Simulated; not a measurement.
**How far is this Zn3Cd2O5 from the hull?**

All numbers below come from DFT PBE, scalar-relativistic, plane waves, PAW. Settings: cutoff 420 eV, Γ-centred meshes spaced at most about 0.3 Å⁻¹, and about 0.25 Å⁻¹ or finer for metals (2π included), Gaussian smearing. No spin polarisation.

Formation energies are uncorrected and refer to the elements' standard structures at the same level (O₂ as a molecule).

All energies are static (0 K, no zero-point motion). The k mesh leaves some 4 meV/atom of noise in the energy of each metallic cell.

The competitors are the elements and 7 reference phases of this chemical system (from databases or known types: CdO, CdO2, Zn3Cd, Zn5O12, ZnCdO2, ZnO, ZnO2), relaxed at the same level; other known phases may be missing.

The candidate was reached from: Zn and Cd ordered on zinc blende sites.

```xyz
10
Lattice="-1.6918 1.6918 12.2065 1.6918 -1.6918 12.2065 1.6918 1.6918 -12.2065" Properties=species:S:1:pos:R:3 pbc="T T T"
Zn    0.0000    0.0000    0.0000
Zn    0.0000    0.0000   14.3857
Zn    0.0000    0.0000   10.0274
Cd    0.0000    0.0000    4.6886
Cd    0.0000    0.0000   19.7244
O     0.0000    1.6918    1.0887
O     1.6918    0.0000    3.2639
O     0.0000    1.6918    6.1033
O     1.6918    0.0000    8.9426
O     0.0000    1.6918   11.1178
```

The lowest competing mixture at this composition:

```
phase       space group             source  share of atoms  ΔE_f (eV/atom)
  CdO   Fm-3m (No. 225)      textbook type          0.4000          -1.010
  ZnO  P6_3mc (No. 186)  Materials Project          0.6000          -1.424
```

Question: What are the hull's energy here, the candidate's formation energy and its margin?

Answer: The hull lies at -1.258 eV/atom, the weighted sum of the last column. The candidate has -1.231 eV/atom, which is 27 meV/atom above it (28 meV/atom from unrounded values). The candidate matches no cell in the subsets of the Crystallography Open Database and the Materials Project at hand. That margin is within the range where metastable phases are often made. Whether it is a true minimum wasn't tested by phonons.
